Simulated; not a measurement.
## Forms of Si2I: one energy to predict

The calculation used DFT PBE, scalar-relativistic, plane waves, PAW. All cells share a 420 eV cutoff and Γ-centred k meshes spaced at most about 0.3 Å⁻¹ (about 0.25 or finer for metals, 2π included). No spin polarisation.

Temperature and zero-point effects are left out. Rows are sorted by volume; energies count from the lowest form computed. Coordination counts I atoms around Si (those within 1.25 times the shortest such distance or 1.15 times the sum of covalent radii, 1.27 where that leaves under three; a plus sign parts nearer from farther groups; the shortest distance is added where it exceeds 1.18 times the sum of covalent radii; a slash parts the counts of unlike sites). The table shows 6 of 8 forms computed.

| row | form | source | atoms | coordination | V (Å³/atom) | gap on mesh (eV) | ΔE (meV/atom) |
| --- | --- | --- | --- | --- | --- | --- | --- |
| 1 | P6_3/mmc | invented | 6 | Si 2+3/6 from 3.4 Å | 23.5 | 0 | 727 |
| 2 | P4/mmm | invented | 3 | Si 4 from 3.3 Å | 23.8 | 0 | 232 |
| 3 | P-3m1 | invented | 3 | Si 3+3 from 3.2 Å | 23.8 | 0 | ? |
| 4 | P-62m | invented | 6 | Si 4 from 3.2 Å/6 from 3.9 Å | 24.4 | 0 | 254 |
| 5 | AlB2 type, P6/mmm | invented | 3 | Si 6 from 3.5 Å | 24.7 | 0 | 117 |
| 6 | P4/nmm | invented | 6 | Si 1/4 from 3.9 Å | 25.6 | 0 | 0 |

The cell of row 3:

Space group P-3m1 (No. 164). a = 3.935 Å, b = 3.935 Å, c = 5.332 Å, α = 90.00°, β = 90.00°, γ = 120.00°
| atom | site | symmetry | x | y | z |
| --- | --- | --- | --- | --- | --- |
| Si | 2d | 3m. | 0.3333 | 0.6667 | 0.4310 |
| I | 1a | -3m. | 0.0000 | 0.0000 | 0.0000 |

Question: Estimate the missing energy, and say where the row ranks.

Answer: 42 meV/atom, which puts it above row 6 and below row 5. Counting I atoms around Si, row 3 has Si 3+3 from 3.2 Å and the lowest form (row 6) has Si 1/4 from 3.9 Å. Row 3 and the lowest form (row 6) both hold Si–Si nets.

An observed structure of this formula, if there is one, may be missing.

No dispersion correction is applied, so the spacing and binding between layers, chains or molecules are poorly described (P4/nmm, P6/mmm), and this can change margins and order among such cells. Spin–orbit coupling, which can matter for I, is left out. In P-3m1, P6/mmm, P4/mmm an odd number of electrons in the primitive cell allows no gap without spin; a larger cell or a magnetic state could open one. Even the lowest of the cells shown lies +0.31 eV/atom against the elements. Cells relaxed within their symmetry can be saddle points. Some candidate types were left out of the draw beforehand, so a known form may be missing.
